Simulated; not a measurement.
# Structure search for YbNb2W3

These are results of an electronic-structure code, DFT PBE, scalar-relativistic, plane waves, PAW, not measurements. All cells share a 420 eV cutoff and Γ-centred k meshes spaced at most about 0.3 Å⁻¹ (about 0.25 or finer for metals, 2π included). No spin polarisation.

Energies over the elements count from the elements' standard structures at the same level, with no fitted energy shifts.

All energies are static (0 K, no zero-point motion). The comparison covers the computed candidates alone. Spin–orbit coupling, which can matter for W, is left out. The 4f shell of Yb is treated without a Hubbard U.

Invented guesses were relaxed alike, and ends that match in structure were merged. ΔE counts from the first row. Coordination counts all near atoms (those within 1.25 times the shortest distance at each site; a plus sign parts nearer from farther groups; a slash parts the counts of unlike sites). The ends were matched against large subsets of the Crystallography Open Database and the Materials Project, so a missing match doesn't prove that a structure is unreported.

```tsv
#	reached from	type and space group	atoms	Å³/atom	coordination	ΔE (meV/atom)	gap on mesh (eV)	in databases
1	CeGa2Cu3 type (Cmmm)	Cmmm (No. 65)	6	20.2	Yb 18, Nb 8, W 8/6+6	0	0.00	no match
2	DyB2Rh3 type (P6/mmm)	P6/mmm (No. 191)	6	20.1	Yb 6+12, Nb 6+6, W 8	16	0.00	no match
3	random cell	P6/mmm (No. 191)	6	28.4	Yb 2, Nb 5, W 4	1868	0.00	no match
```

The lowest: Space group Cmmm (No. 65), orthorhombic, a = 5.732 Å, b = 9.664 Å, c = 4.371 Å. Yb has 6 W at 3.27 Å, 8 Nb at 3.56 Å and 4 W at 3.60 Å; around Nb lie 6 W at 2.75–2.81 Å, 2 Nb at 2.87 Å and 4 Yb at 3.56 Å; W on a site of symmetry m2m has 2 W at 2.69 Å, 4 Nb at 2.75 Å, 1 W at 3.13 Å, 3 Yb at 3.27 Å and 2 W at 3.33 Å; W on a site of symmetry mmm is surrounded by 4 W at 2.69 Å, 4 Nb at 2.81 Å and 4 Yb at 3.60 Å. Its energy over the elements is +0.38 eV/atom. The separate elements lie lower, so it is unstable against them. An observed structure of this formula, if there is one, may be missing.

```cif
data_structure
_symmetry_space_group_name_H-M 'P 1'
_symmetry_Int_Tables_number 1
_cell_length_a 5.6182
_cell_length_b 5.6182
_cell_length_c 4.3714
_cell_angle_alpha 90.000
_cell_angle_beta 90.000
_cell_angle_gamma 118.652
_cell_volume 121.08
loop_
_atom_site_label
_atom_site_type_symbol
_atom_site_fract_x
_atom_site_fract_y
_atom_site_fract_z
_atom_site_occupancy
Yb1 Yb 0.50000 0.50000 0.00000 1
Nb1 Nb 0.00000 0.50000 0.50000 1
Nb2 Nb 0.50000 0.00000 0.50000 1
W1 W 0.16196 0.83804 0.00000 1
W2 W 0.83804 0.16196 0.00000 1
W3 W 0.00000 0.00000 0.50000 1
```

The second: Space group P6/mmm (No. 191), hexagonal, a = 5.596 Å, c = 4.448 Å. Yb is surrounded by 6 Nb at 3.23 Å and 12 W at 3.57 Å; Nb has 6 W at 2.75 Å, 3 Nb at 3.23 Å and 3 Yb at 3.23 Å; around W lie 4 Nb at 2.75 Å, 4 W at 2.80 Å and 4 Yb at 3.57 Å. Counting all near atoms, the first has Yb 18, Nb 8, W 8/6+6 and the second has Yb 6+12, Nb 6+6, W 8. Cells relaxed within their symmetry can be saddle points.

Space group P6/mmm (No. 191). a = 5.596 Å, b = 5.596 Å, c = 4.448 Å, α = 90.00°, β = 90.00°, γ = 120.00°
| atom | site | symmetry | x | y | z |
| --- | --- | --- | --- | --- | --- |
| Yb | 1b | 6/mmm | 0.0000 | 0.0000 | 0.5000 |
| Nb | 2d | -6m2 | 0.6667 | 0.3333 | 0.5000 |
| W | 3f | mmm | 0.0000 | 0.5000 | 0.0000 |

Some types were kept out of the candidates beforehand, so the set may lack a known form.
